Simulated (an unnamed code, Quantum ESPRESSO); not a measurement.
# SrO (Fm-3m): Raman and infrared activity, part 2 of 3

Aim: Raman and infrared lines of SrO (Fm-3m).

Quantum ESPRESSO 8.0 development, patched; DFT LDA, scalar-relativistic, plane waves, PseudoDojo norm-conserving pseudopotentials.

So far. Step 2 (A probe with smearing): A gap of 3.2 eV opens on this mesh, so the crystal is taken as an insulator; the start stands at -4.0 GPa. Step 4 (Ground state): The cell stands at -0.029 GPa, close enough for phonons. The relaxed cell has a = 5.061 Å (conventional setting).

The database entry behind the starting cell differs from later determinations by our own check (about 0.5 % short), so it need not match the best structure at ambient conditions.

## Step 5: Linear response at Γ

At q = 0 one unit cell holds all displacements; symmetry groups them into irreducible representations that are solved one by one. The response to a field gives ε∞ and the Born charges, which polar modes need. Third-order response adds the Raman tensors.

Input file ph.in:

```
phonons
 &inputph
    prefix='x',
    outdir='./tmp',
    fildyn='g.dyn',
    tr2_ph=1.0d-18,
    epsil=.true.,
    lraman=.true.,
    elop=.true.,
 /
0.000000000000 0.000000000000 0.000000000000
```

Run with:

```
$ OMP_NUM_THREADS=1 mpirun -n 2 ph.x -nk 2 -in ph.in > ph.out
```

Log:

```text
[banners, grids, parts of the stress and lines that vanish by symmetry left out]
[banner, memory and clock lines left out]
Program PHONON v.8.0dev

     Dynamical matrices for q-points given in input
     (   1q-points):
       N         xq(1)         xq(2)         xq(3)
       1   0.000000000   0.000000000   0.000000000

     ./tmp/x.save/

     IMPORTANT: XC functional enforced from input :
     Exchange-correlation= PW
                           (   1   4   0   0   0   0   0)
     Any further DFT definition will be discarded
     Please, verify this is what you really want

     G-vector sticks info

     Reading collected, re-writing distributed wavefunctions in ./tmp/

     Number and degeneracy of irreps per q-point
       N         xq(1)         xq(2)         xq(3)   N irreps
       1   0.000000000   0.000000000   0.000000000       2
        3   3

     Calculation of q =    0.0000000   0.0000000   0.0000000

     phonons

     bravais-lattice index     =            0
     lattice parameter (alat)  =       6.7628  a.u.
     unit-cell volume          =     218.7046 (a.u.)^3
     number of atoms/cell      =            2
     number of atomic types    =            2
     kinetic-energy cut-off    =      84.0000  Ry
     charge density cut-off    =     336.0000  Ry
     convergence threshold     =      1.0E-18
     beta                      =       0.7000
     number of iterations used =            4
     Exchange-correlation= PW
                           (   1   4   0   0   0   0   0)

     celldm(1)=    6.76276  celldm(2)=    0.00000  celldm(3)=    0.00000
     celldm(4)=    0.00000  celldm(5)=    0.00000  celldm(6)=    0.00000

     crystal axes: (cart. coord. in units of alat)
               a(1) = ( -0.7071  0.0000  0.7071 )
               a(2) = (  0.0000  0.7071  0.7071 )
               a(3) = ( -0.7071  0.7071  0.0000 )

     reciprocal axes: (cart. coord. in units 2 pi/alat)
               b(1) = ( -0.7071 -0.7071  0.7071 )
               b(2) = (  0.7071  0.7071  0.7071 )
               b(3) = ( -0.7071  0.7071 -0.7071 )

     Atoms inside the unit cell:

     Cartesian axes

     site n.  atom      mass           positions (alat units)
        1  Sr     87.6200   tau(    1) = (   -0.70711    0.70711    0.70711  )
        2  O      15.9990   tau(    2) = (    0.00000    0.00000    0.00000  )

     Computing dynamical matrix for
                    q = (   0.0000000   0.0000000   0.0000000 )

     49 Sym.Ops. (with q -> -q+G )

     G cutoff =  389.2496  (  22659 G-vectors)     FFT grid: ( 40, 40, 40)
     number of k points=    29
                       cart. coord. in units 2pi/alat
        k(    1) = (   0.0000000   0.0000000   0.0000000), wk =   0.0039062
        k(    2) = (  -0.0883883   0.0883883  -0.0883883), wk =   0.0312500
        k(    3) = (  -0.1767767   0.1767767  -0.1767767), wk =   0.0312500
        [... further k-points left out ...]

     PseudoPot. # 1 for Sr read from file:
     ./pseudo/Sr.upf
     Pseudo is Norm-conserving + core correction, Zval = 10.0

     PseudoPot. # 2 for O  read from file:
     ./pseudo/O.upf
     Pseudo is Norm-conserving + core correction, Zval =  6.0

     Mode symmetry, O_h (m-3m)  point group:

     Electric field:
     Dielectric constant
     Born effective charges as d Force / d E
     Raman tensor
     Electro-optic tensor

     Atomic displacements:
     There are    2 irreducible representations

     Representation     1      3 modes -  To be done

     Representation     2      3 modes -  To be done

     Alpha used in Ewald sum =   2.8000

     Electric Fields Calculation

     The passes end when |ddv_scf|^2 is under  8.7E-20 (on this mesh; tr2_ph alone asks  1.0E-18)

      iter #   1   av.it.:   6.8
      thresh= 1.000E-02 alpha_mix =  0.700 |ddv_scf|^2 =  4.972E-08

      [... iterations left out ...]
      iter #   8   av.it.:  12.4
      thresh= 3.223E-10 alpha_mix =  0.700 |ddv_scf|^2 =  8.244E-21

     End of electric fields calculation

          Dielectric constant in cartesian axis

          (       3.863204629      -0.000000000      -0.000000000 )
          (      -0.000000000       3.863204629       0.000000000 )
          (      -0.000000000       0.000000000       3.863204629 )

          Effective charges (d Force / dE) in cartesian axis without acoustic sum rule applied (asr)

           atom    1  Sr    Mean Z*:        2.47575
      Ex  (        2.47575        0.00000        0.00000 )
      Ey  (        0.00000        2.47575        0.00000 )
      Ez  (        0.00000        0.00000        2.47575 )
           atom    2  O     Mean Z*:       -2.47609
      Ex  (       -2.47609        0.00000        0.00000 )
      Ey  (        0.00000       -2.47609       -0.00000 )
      Ez  (        0.00000       -0.00000       -2.47609 )

          Effective charges Sum: Mean:       -0.00034
             -0.00034        0.00000        0.00000
              0.00000       -0.00034       -0.00000
              0.00000       -0.00000       -0.00034

          Effective charges (d Force / dE) in cartesian axis with asr applied:
           atom    1  Sr    Mean Z*:        2.47592
      E*x (        2.47592       -0.00000       -0.00000 )
      E*y (       -0.00000        2.47592        0.00000 )
      E*z (       -0.00000        0.00000        2.47592 )
           atom    2  O     Mean Z*:       -2.47592
      E*x (       -2.47592        0.00000        0.00000 )
      E*y (        0.00000       -2.47592       -0.00000 )
      E*z (        0.00000       -0.00000       -2.47592 )

     Calling punch_plot_e
     Writing on file  drho

     Computing Pc [DH,Drho] |psi>

     Derivative coefficient:  0.001000    Threshold: 1.00E-12
     Non-scf  u_k: avg # of iterations = 18.7
     Non-scf Du_k: avg # of iterations = 30.2

          Dielectric constant from finite-differences

          (       3.863224245       0.000000000       0.000000000 )
          (       0.000000000       3.863224245       0.000000000 )
          (       0.000000000       0.000000000       3.863224245 )

              Electro-optic tensor is defined as
            the derivative of the dielectric tensor
              with respect to one electric field
                 units are Rydberg a.u.

            to obtain the static chi^2 multiply by 1/2

            to convert to pm/Volt multiply per 2.7502

          Electro-optic tensor in cartesian axis:

          (      -0.000000000       0.000000000      -0.000000000 )
          (      -0.000000000      -0.000000000       0.000000000 )
          (       0.000000000       0.000000000       0.000000000 )

          (      -0.000000000       0.000000000      -0.000000000 )
          (      -0.000000000       0.000000000      -0.000000000 )
          (       0.000000000      -0.000000000       0.000000000 )

          (       0.000000000      -0.000000000      -0.000000000 )
          (       0.000000000      -0.000000000       0.000000000 )
          (      -0.000000000       0.000000000      -0.000000000 )

          Electro-optic tensor: contribution #   1

          (      -0.000000000       0.000000000      -0.000000000 )
          (       0.000000000       0.000000000      -0.000000000 )
          (      -0.000000000      -0.000000000      -0.000000000 )

          (      -0.000000000       0.000000000      -0.000000000 )
          (       0.000000000       0.000000000      -0.000000000 )
          (      -0.000000000       0.000000000      -0.000000000 )

          (      -0.000000000       0.000000000      -0.000000000 )
          (      -0.000000000       0.000000000      -0.000000000 )
          (       0.000000000       0.000000000       0.000000000 )

          Electro-optic tensor: contribution #   2

          (       0.000000000       0.000000000      -0.000000000 )
          (      -0.000000000      -0.000000000      -0.000000000 )
          (      -0.000000000       0.000000000       0.000000000 )

          (      -0.000000000       0.000000000       0.000000000 )
          (      -0.000000000      -0.000000000       0.000000000 )
          (      -0.000000000       0.000000000      -0.000000000 )

          (       0.000000000       0.000000000      -0.000000000 )
          (      -0.000000000      -0.000000000      -0.000000000 )
          (       0.000000000       0.000000000       0.000000000 )

     Computing Second order response

      iter #   1   av.it.:   9.5
      thresh= 1.000E-02 alpha_mix =  0.700 |ddv_scf|^2 =  1.109E-06

      [... iterations left out ...]
      iter #  10   av.it.:  12.5
      thresh= 2.579E-11 alpha_mix =  0.700 |ddv_scf|^2 =  3.712E-21

          Raman tensor (au^-1) in cartesian axis

           atom      1
          (      -0.000000000      -0.000000000       0.000000000 )
          (      -0.000000000      -0.000000000      -0.000000000 )
          (      -0.000000000      -0.000000000      -0.000000000 )

          (      -0.000000000      -0.000000000      -0.000000000 )
          (       0.000000000       0.000000000      -0.000000000 )
          (      -0.000000000      -0.000000000       0.000000000 )

          (       0.000000000      -0.000000000       0.000000000 )
          (      -0.000000000      -0.000000000       0.000000000 )
          (       0.000000000       0.000000000       0.000000000 )

           atom      2
          (      -0.000000000      -0.000000000       0.000000000 )
          (      -0.000000000      -0.000000000       0.000000000 )
          (       0.000000000       0.000000000      -0.000000000 )

          (      -0.000000000       0.000000000      -0.000000000 )
          (      -0.000000000      -0.000000000       0.000000000 )
          (       0.000000000       0.000000000      -0.000000000 )

          (      -0.000000000      -0.000000000       0.000000000 )
          (       0.000000000      -0.000000000       0.000000000 )
          (      -0.000000000       0.000000000      -0.000000000 )

     Raman tensor (A^2)

     atom #    1    pol.  1
     -0.139679188587E-21     -0.305013738342E-21      0.475099280907E-23
     -0.244201030386E-21     -0.162483954070E-21     -0.161533755508E-22
     -0.104521841800E-22     -0.921692604959E-22     -0.147280777081E-21
     atom #    1    pol.  2
     -0.183388322430E-21     -0.408585381580E-22     -0.107372437485E-21
      0.199541697981E-22      0.424738757131E-21     -0.208093485037E-21
[...]
atom #    1    pol.  3
[...]
atom #    2    pol.  1
[...]
atom #    2    pol.  2
[...]
atom #    2    pol.  3
[...]
-0.256553611690E-22      0.248001824633E-21     -0.147280777081E-21

     Representation #   1 modes #   1   2   3

     Self-consistent Calculation

     The passes end when |ddv_scf|^2 is under  8.7E-20 (on this mesh; tr2_ph alone asks  1.0E-18)

      iter #   1   av.it.:   7.0
      thresh= 1.000E-02 alpha_mix =  0.700 |ddv_scf|^2 =  7.085E-07

      [... iterations left out ...]
      iter #   8   av.it.:  12.8
      thresh= 3.418E-10 alpha_mix =  0.700 |ddv_scf|^2 =  2.996E-20

     End of self-consistent calculation

     Convergence has been achieved

     Representation #   2 modes #   4   5   6

     Self-consistent Calculation

     The passes end when |ddv_scf|^2 is under  8.7E-20 (on this mesh; tr2_ph alone asks  1.0E-18)

      iter #   1   av.it.:   7.5
      thresh= 1.000E-02 alpha_mix =  0.700 |ddv_scf|^2 =  5.417E-07

      [... iterations left out ...]
      iter #   8   av.it.:  12.7
      thresh= 2.361E-10 alpha_mix =  0.700 |ddv_scf|^2 =  3.930E-20

     End of self-consistent calculation

     Convergence has been achieved

     Number of q in the star =    1
     List of q in the star:
          1   0.000000000   0.000000000   0.000000000

          Dielectric constant in cartesian axis

          (       3.863204629      -0.000000000      -0.000000000 )
          (      -0.000000000       3.863204629       0.000000000 )
          (      -0.000000000       0.000000000       3.863204629 )

          Effective charges (d Force / dE) in cartesian axis without acoustic sum rule applied (asr)

           atom    1  Sr    Mean Z*:        2.47575
      Ex  (        2.47575        0.00000        0.00000 )
      Ey  (        0.00000        2.47575        0.00000 )
      Ez  (        0.00000        0.00000        2.47575 )
           atom    2  O     Mean Z*:       -2.47609
      Ex  (       -2.47609        0.00000        0.00000 )
      Ey  (        0.00000       -2.47609       -0.00000 )
      Ez  (        0.00000       -0.00000       -2.47609 )

          Effective charges Sum: Mean:       -0.00034
             -0.00034        0.00000        0.00000
              0.00000       -0.00034       -0.00000
              0.00000       -0.00000       -0.00034

          Effective charges (d Force / dE) in cartesian axis with asr applied:
           atom    1  Sr    Mean Z*:        2.47592
      E*x (        2.47592       -0.00000       -0.00000 )
      E*y (       -0.00000        2.47592        0.00000 )
      E*z (       -0.00000        0.00000        2.47592 )
           atom    2  O     Mean Z*:       -2.47592
      E*x (       -2.47592        0.00000        0.00000 )
      E*y (        0.00000       -2.47592       -0.00000 )
      E*z (        0.00000       -0.00000       -2.47592 )

     Diagonalizing the dynamical matrix

     q = (    0.000000000   0.000000000   0.000000000 )

 **************************************************************************
     freq (    1) =      -0.039368 [THz] =      -1.313179 [cm-1]
     freq (    2) =      -0.039368 [THz] =      -1.313179 [cm-1]
     freq (    3) =      -0.039368 [THz] =      -1.313179 [cm-1]
     freq (    4) =       6.494867 [THz] =     216.645429 [cm-1]
     freq (    5) =       6.494867 [THz] =     216.645429 [cm-1]
     freq (    6) =       6.494867 [THz] =     216.645429 [cm-1]
 **************************************************************************

     Mode symmetry, O_h (m-3m)  point group:

     freq (   1-   3) =         -1.3  [cm-1]   --> T_1u G_15  G_4- I
     freq (   4-   6) =        216.6  [cm-1]   --> T_1u G_15  G_4- I
```

Read from the output:

```yaml
miss_of_the_charge_sum_rule: 3.40e-4 e
largest_acoustic_frequency_at_the_zone_centre_before_the_sum_rule: -1.31 cm⁻¹
highest_optical_zone_centre_mode_no_lo_to_term: 216.7 cm⁻¹
lowest_optical_zone_centre_mode: 216.7 cm⁻¹
mean_high_frequency_dielectric_constant: 3.863
largest_born_charge_in_size_third_of_the_trace: 2.476 e
```

Born charge (rows field, columns displacement), before the sum rule (e), principal values of the symmetric part by kind of site:

```csv
atom,atoms with these values,low,middle,high,mean
Sr1,1,2.48,2.48,2.48,2.48
O2,1,-2.48,-2.48,-2.48,-2.48
```

In full for O2:

```
-2.48  0.00  0.00
 0.00 -2.48  0.00
 0.00  0.00 -2.48
```

High-frequency dielectric tensor:

```
3.86 0.00 0.00
0.00 3.86 0.00
0.00 0.00 3.86
```

The acoustic modes at Γ come out as far as 1.3 cm⁻¹ from zero, where they should vanish, a small numerical error; the Born charges miss their sum rule by 3.4e-4 e, which is good.

## Step 6: Modes with the sum rule

A rigid shift of the crystal must cost nothing, but grids and finite bases break this; the acoustic sum rule is imposed before the matrix is diagonalised again. With Born charges the intensities follow, and the static dielectric tensor.

Input file dynmat.in:

```
 &input
    fildyn='g.dyn',
    asr='simple',
    fileig='dynmat.eig',
    lperm=.true.,
 /
```

Run with:

```
$ dynmat.x -in dynmat.in > dynmat.out
```

Log:

```text
[banner, memory and clock lines left out]
Program DYNMAT v.8.0dev

     Reading Dynamical Matrix from file g.dyn
     ...Force constants read
     ...epsilon and Z* read
     ...Raman cross sections read
     A direction for q was not specified:TO-LO splitting will be absent

     Polarizability (A^3 units)
     multiply by 0.511666 for Clausius-Mossotti correction (not under assume_isolated = 'mt')
         7.384206   -0.000000   -0.000000
        -0.000000    7.384206    0.000000
        -0.000000    0.000000    7.384206

     IR activities are in (D/A)^2/amu units

# mode   [cm-1]    [THz]      IR
    1     -0.00   -0.0000    0.0000
    2      0.00    0.0000    0.0000
    3      0.00    0.0000    0.0000
    4    216.67    6.4957   10.4541
    5    216.67    6.4957   10.4541
    6    216.67    6.4957   10.4541

Electronic dielectric permittivity tensor (relative, adimensional)
         3.863205   -0.000000   -0.000000
        -0.000000    3.863205    0.000000
        -0.000000    0.000000    3.863205

 ... with zone-center polar mode contributions
        18.517725   -0.000000   -0.000000
        -0.000000   18.517725    0.000000
        -0.000000    0.000000   18.517725
```

Numbers from this step:

```
mean static dielectric constant : 18.52
```

Unit eigenvectors of the mass-weighted matrix after the sum rule; no LO-TO term. Modes at Γ, with each element's share of the kinetic energy:

```csv
mode,frequency (cm⁻¹),symmetry,Sr %,O %
1,0.0,acoustic,85,15
2,0.0,acoustic,85,15
3,0.0,acoustic,85,15
4,216.7,T1u,15,85
5,216.7,T1u,15,85
6,216.7,T1u,15,85
```

Displacements in mode 5 (216.7 cm⁻¹), the largest set to 1:
```
Sr1  0.00  0.00 -0.18
O2   0.00  0.00  1.00
```

Degenerate modes summed, no LO-TO term. Lines of the infrared spectrum (strongest = 100):

```csv
position (cm⁻¹),lines merged,label,"IR intensity, relative"
217,3,T1u,100
```

Static dielectric tensor (ions relaxed, fixed cell):

```
18.52  0.00  0.00
 0.00 18.52  0.00
 0.00  0.00 18.52
```

The rule moves no optical mode by more than 0.1 cm⁻¹.

## Step 7: Sum rules set otherwise (asr no)

Without the rule the raw error of the acoustic modes shows.

Input file dynmat.in:

```
 &input
    fildyn='g.dyn',
    asr='no',
    fileig='dynmat.eig',
    lperm=.true.,
 /
```

Run with:

```
$ dynmat.x -in dynmat.in > dynmat.out
```

Log:

```text
[banner, memory and clock lines left out]
Program DYNMAT v.8.0dev

     Reading Dynamical Matrix from file g.dyn
     ...Force constants read
     ...epsilon and Z* read
     ...Raman cross sections read
     A direction for q was not specified:TO-LO splitting will be absent

     Polarizability (A^3 units)
     multiply by 0.511666 for Clausius-Mossotti correction (not under assume_isolated = 'mt')
         7.384206   -0.000000   -0.000000
        -0.000000    7.384206    0.000000
        -0.000000    0.000000    7.384206

     IR activities are in (D/A)^2/amu units

# mode   [cm-1]    [THz]      IR
    1     -1.31   -0.0394    0.0000
    2     -1.31   -0.0394    0.0000
    3     -1.31   -0.0394    0.0000
    4    216.65    6.4949   10.4550
    5    216.65    6.4949   10.4550
    6    216.65    6.4949   10.4550

Electronic dielectric permittivity tensor (relative, adimensional)
         3.863205   -0.000000   -0.000000
        -0.000000    3.863205    0.000000
        -0.000000    0.000000    3.863205

 ... with zone-center polar mode contributions
        18.522694    0.000000   -0.000000
         0.000000   18.522694   -0.000000
        -0.000000   -0.000000   18.522694
```

Zone-centre frequencies as printed; negative means imaginary. Modes:

```csv
mode,frequency (cm⁻¹)
1,-1.31
2,-1.31
3,-1.31
4,216.7
5,216.7
6,216.7
```

Against the first rule no mode moves by more than 1.4 cm⁻¹.

(Continued in part 3 of 3.)

[Host names and launcher messages were left out of these logs when they were recorded.]

[Logs are printed without paths, hosts, clocks, repeated set-up lines and the standing remarks that a program may print on its own settings, such as how far it seeks lower states.]

[Hosts, paths, dates, database ids (printed as entryN), source tags and the programs' standing remarks are cut or masked in the printed files.]
